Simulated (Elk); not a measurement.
## Eigenvalues along a path: Pb (bcc type)

```
CELL_PARAMETERS angstrom
-1.93477 1.93477 1.93477
1.93477 -1.93477 1.93477
1.93477 1.93477 -1.93477
ATOMIC_POSITIONS crystal
Pb 0.00000 0.00000 0.00000
```

The cell is a prototype at a set volume, not relaxed; it needn't be the stable phase.

Computed with Elk 11.2.3 (with local patches); functional LDA, scalar-relativistic. Settings: a Γ-centred 14×14×14 k mesh, Fermi–Dirac smearing of 0.082 eV, R·Kmax = 7.5, lmax = 8, sphere radii Pb 2.60 bohr, no spin polarisation. Methods: all-electron APW+lo with Dirac cores.

Spin–orbit coupling is left out of the bands (the Dirac cores keep it), which matters for the heavy atoms. Elk's basis wasn't converged run by run.

Path points, in fractions of the reciprocal vectors: Γ (0.000, 0.000, 0.000), H (0.500, -0.500, 0.500), N (0.000, 0.000, 0.500), P (0.250, 0.250, 0.250). The distance column jumps between branches of the path. Levels in eV from the Fermi level; bands 1 to 11, counted from the lowest band of the run. The gap is zero.

```
# k(1/Å) point b1 b2 b3 b4 b5 b6 b7 b8 b9 b10 b11
0.000 Γ -16.97 -16.97 -16.97 -16.70 -16.70 -12.08 8.03 8.03 8.03 11.73 11.73
0.162 - -16.97 -16.97 -16.96 -16.71 -16.70 -11.98 7.14 7.63 7.63 10.92 11.51
0.325 - -16.95 -16.95 -16.94 -16.73 -16.70 -11.66 5.50 6.59 6.59 9.65 11.56
0.487 - -16.92 -16.92 -16.89 -16.77 -16.69 -11.13 3.88 5.28 5.28 8.47 12.07
0.649 - -16.87 -16.87 -16.84 -16.81 -16.72 -10.39 2.47 3.95 3.95 7.45 12.92
0.812 - -16.87 -16.82 -16.82 -16.77 -16.77 -9.47 1.31 2.73 2.73 6.61 14.03
0.974 - -16.91 -16.83 -16.74 -16.74 -16.71 -8.39 0.43 1.66 1.66 5.94 11.72
1.137 - -16.96 -16.90 -16.67 -16.67 -16.65 -7.25 -0.17 0.78 0.78 5.43 9.21
1.299 - -17.00 -16.97 -16.61 -16.61 -16.60 -6.15 -0.46 0.13 0.13 5.08 7.05
1.461 - -17.04 -17.02 -16.58 -16.58 -16.57 -5.33 -0.47 -0.27 -0.27 4.87 5.44
1.624 H -17.05 -17.05 -16.57 -16.57 -16.57 -5.02 -0.40 -0.40 -0.40 4.80 4.80
1.788 - -17.02 -17.02 -16.58 -16.57 -16.56 -5.31 -0.75 -0.27 -0.02 5.03 5.30
1.952 - -17.00 -16.97 -16.66 -16.61 -16.55 -5.95 -1.53 0.13 0.86 5.75 6.55
2.116 - -16.96 -16.91 -16.77 -16.68 -16.54 -6.62 -2.38 0.77 1.86 7.01 8.19
2.280 - -16.93 -16.88 -16.84 -16.72 -16.53 -7.19 -3.14 1.58 2.85 8.74 10.10
2.444 - -16.98 -16.94 -16.77 -16.73 -16.53 -7.61 -3.73 2.47 3.84 9.92 11.03
2.608 - -17.05 -16.97 -16.72 -16.71 -16.51 -7.86 -4.10 3.26 4.81 8.70 9.81
2.772 N -17.07 -16.98 -16.70 -16.70 -16.51 -7.94 -4.22 3.61 5.36 7.98 9.32
2.936 - -17.07 -16.98 -16.71 -16.70 -16.55 -8.46 -3.49 3.76 5.46 8.05 9.38
3.100 - -17.05 -16.96 -16.72 -16.69 -16.61 -9.42 -1.87 4.20 5.76 8.26 9.56
3.264 - -17.03 -16.94 -16.73 -16.70 -16.69 -10.35 0.13 4.90 6.24 8.63 9.86
3.428 - -17.01 -16.94 -16.80 -16.73 -16.69 -11.10 2.36 5.79 6.83 9.19 10.28
3.592 - -16.99 -16.96 -16.90 -16.72 -16.70 -11.65 4.69 6.77 7.43 9.95 10.81
3.756 - -16.98 -16.97 -16.95 -16.71 -16.70 -11.97 6.89 7.64 7.87 10.93 11.40
3.920 Γ -16.97 -16.97 -16.97 -16.70 -16.70 -12.08 8.03 8.03 8.03 11.73 11.73
4.086 - -16.98 -16.98 -16.95 -16.70 -16.70 -11.97 6.86 7.75 7.75 11.13 11.13
4.251 - -16.98 -16.98 -16.88 -16.71 -16.71 -11.64 4.75 6.78 6.78 10.89 10.89
4.416 - -16.98 -16.98 -16.79 -16.70 -16.70 -11.09 2.64 5.38 5.38 11.39 11.39
4.582 - -16.98 -16.98 -16.71 -16.71 -16.71 -10.32 0.76 3.92 3.92 12.34 12.34
4.747 - -16.98 -16.98 -16.70 -16.70 -16.67 -9.39 -0.79 2.53 2.53 13.58 13.58
4.913 - -16.96 -16.96 -16.70 -16.70 -16.68 -8.41 -1.87 1.29 1.29 15.02 15.02
5.078 - -16.93 -16.93 -16.72 -16.70 -16.70 -7.60 -2.24 0.20 0.20 16.52 16.52
5.244 - -16.88 -16.88 -16.81 -16.70 -16.70 -7.23 -1.67 -0.69 -0.69 17.73 17.75
5.326 P -16.86 -16.86 -16.86 -16.70 -16.70 -7.20 -1.07 -1.07 -1.07 18.02 18.02
5.409 - -16.91 -16.84 -16.84 -16.70 -16.70 -7.22 -1.39 -1.39 -0.30 17.49 17.57
5.574 - -16.98 -16.80 -16.80 -16.69 -16.69 -7.29 -1.86 -1.86 1.54 14.81 15.40
5.740 - -17.02 -16.79 -16.79 -16.67 -16.67 -7.30 -2.10 -2.10 3.58 12.10 13.16
5.905 - -17.00 -16.83 -16.83 -16.65 -16.65 -7.17 -2.11 -2.11 5.33 10.05 11.08
6.071 - -16.92 -16.88 -16.88 -16.62 -16.62 -6.89 -1.91 -1.91 5.12 9.19 9.19
6.236 - -16.93 -16.93 -16.80 -16.59 -16.59 -6.46 -1.54 -1.54 3.35 7.54 7.54
6.402 - -16.98 -16.98 -16.68 -16.57 -16.57 -5.89 -1.05 -1.05 1.55 6.16 6.16
6.567 - -17.02 -17.02 -16.59 -16.56 -16.56 -5.31 -0.60 -0.60 0.16 5.17 5.17
6.733 H -17.05 -17.05 -16.57 -16.57 -16.57 -5.02 -0.40 -0.40 -0.40 4.80 4.80
8.139 P -16.86 -16.86 -16.86 -16.70 -16.70 -7.20 -1.07 -1.07 -1.07 18.02 18.02
8.220 - -16.90 -16.86 -16.82 -16.70 -16.70 -7.22 -1.63 -0.98 -0.45 17.44 17.80
8.382 - -16.96 -16.88 -16.72 -16.70 -16.70 -7.39 -2.62 -0.36 0.89 14.95 15.65
8.545 - -17.01 -16.92 -16.70 -16.69 -16.63 -7.62 -3.39 0.74 2.36 12.35 13.26
8.707 - -17.06 -16.96 -16.71 -16.70 -16.57 -7.82 -3.92 2.13 3.87 9.99 11.14
8.869 - -17.07 -16.98 -16.71 -16.70 -16.53 -7.93 -4.19 3.38 5.13 8.27 9.58
8.951 N -17.07 -16.98 -16.70 -16.70 -16.51 -7.94 -4.22 3.61 5.36 7.98 9.32
```

Timing: the Elk run behind this took 18 s of wall time on one thread of Arm Neoverse V2. Command: `OMP_NUM_THREADS=1 elk`. The host was shared with other jobs.
